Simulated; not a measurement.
# Energy ranking of Zr2TiO6 structures

Theory: DFT PBE, scalar-relativistic, plane waves, PAW. All cells share a 420 eV cutoff and Γ-centred k meshes spaced at most about 0.3 Å⁻¹ (2π included). No spin polarisation.

Energies over the elements count from the elements' standard structures at the same level (O₂ as a molecule), with no fitted energy shifts.

Temperature and zero-point effects are left out. The comparison covers the computed candidates alone. Kohn–Sham gaps at this level usually fall short of measured ones.

Invented guesses were relaxed alike, and ends that match in structure were merged. ΔE counts from the first row. Coordination counts O atoms around Ti and Zr (those within 1.25 times the shortest such distance or 1.15 times the sum of covalent radii, 1.27 where that leaves under three; a plus sign parts nearer from farther groups). The ends were matched against large subsets of the Crystallography Open Database and the Materials Project, so a missing match doesn't prove that a structure is unreported.

| # | reached from | type and space group | atoms | Å³/atom | coordination | ΔE (meV/atom) | gap on mesh (eV) | in databases | checks |
| --- | --- | --- | --- | --- | --- | --- | --- | --- | --- |
| 1 | a relaxed cell, shaken at random and relaxed again | C2 (No. 5) | 9 | 13.2 | Zr 6, Ti 4+2 | 0 | 3.24 | no match | - |
| 2 | Zr/Ti ordered on a cell of TiO2 | C2/m (No. 12) | 9 | 13.0 | Zr 6, Ti 6 | 14 | 2.38 | no match | - |
| 3 | a relaxed cell, shaken at random and relaxed again | C2 (No. 5) | 9 | 10.7 | Zr 8, Ti 6+2 | 58 | 2.14 | no match | - |
| 4 | Zr and Ti ordered on fluorite sites | P-3m1 (No. 164) | 9 | 10.6 | Zr 8, Ti 8 | 68 | 1.92 | no match | - |
| 5 | Zr/Ti ordered on a cell of TiO2 | C2 (No. 5) | 9 | 23.6 | Zr 4, Ti 4 | 75 | 4.12 | no match | no imaginary mode at Γ (other wave vectors untested) |
| 6 | Zr and Ti ordered on fluorite sites | I4/mmm (No. 139) | 9 | 10.6 | Zr 8, Ti 8 | 85 | 1.45 | no match | unstable against strain |

The lowest: Space group C2 (No. 5), monoclinic, a = 14.923 Å, b = 3.240 Å, c = 4.914 Å, β = 92.7°. Zr is surrounded by 6 O at 2.08–2.14 Å, 4 Zr at 3.24–3.30 Å, 1 O at 3.49 Å, 3 Ti at 3.56–3.83 Å, 1 O at 3.62 Å and 1 O at 3.83 Å; Ti has 2 O at 1.83 Å, 2 O at 1.95 Å, 2 O at 2.36 Å, 2 Ti at 3.24 Å, 2 O at 3.50 Å, 6 Zr at 3.56–3.83 Å and 2 O at 3.72 Å; O on its first site is surrounded by 1 Ti at 1.83 Å, 1 Zr at 2.10 Å and 1 Ti at 2.36 Å; O on its second site is surrounded by 3 Zr at 2.08–2.13 Å; O on its third site is surrounded by 1 Ti at 1.95 Å and 2 Zr at 2.12–2.14 Å. Its energy over the elements is −3.198 eV/atom. Whether it is stable depends on the other phases of the system, which aren't compared here. An observed structure of this formula, if there is one, may be missing.

Space group C2 (No. 5). a = 14.923 Å, b = 3.240 Å, c = 4.914 Å, α = 90.00°, β = 92.71°, γ = 90.00°
```tsv
atom	site	symmetry	x	y	z
Zr	4c	1	0.3460	0.0070	0.4932
Ti	2a	2	0.0000	0.9122	0.0000
O	4c	1	0.4398	0.0179	0.1869
O	4c	1	0.2783	0.5095	0.3103
O	4c	1	0.0932	0.0095	0.2855
```

The second: Space group C2/m (No. 12), monoclinic, a = 14.940 Å, b = 3.191 Å, c = 4.897 Å, β = 92.1°. Around Zr lie 6 O at 2.07–2.16 Å and 4 Zr at 3.19–3.30 Å; Ti is surrounded by 6 O at 1.95–2.04 Å; O on its first site is surrounded by 2 Ti at 2.04 Å and 1 Zr at 2.09 Å; around O on its second site lie 3 Zr at 2.07–2.16 Å; 1 more site not described. Counting O atoms around Ti and Zr, the first has Zr 6, Ti 4+2 and the second has Zr 6, Ti 6. The first is the arrangement of the second in a distorted form. Shaken at random and relaxed again, row 2 falls into row 1, 14 meV/atom lower, so it is a saddle point or a shallow minimum. Shaken at random and relaxed again, row 4 falls into row 3, 10 meV/atom lower, so it is a saddle point or a shallow minimum. Shaken at random and relaxed again, row 5 came back. Cells without such a test can be saddle points.

Space group C2/m (No. 12). a = 14.940 Å, b = 3.191 Å, c = 4.897 Å, α = 90.00°, β = 92.13°, γ = 90.00°
```csv
atom,site,symmetry,x,y,z
Zr,4i,m,0.3465,0.0000,0.9838
Ti,2c,2/m,0.0000,0.0000,0.5000
O,4i,m,0.4413,0.0000,0.6793
O,4i,m,0.2778,0.5000,0.8052
O,4i,m,0.0928,0.0000,0.7903
```

Some types were kept out of the candidates beforehand, so the set may lack a known form.
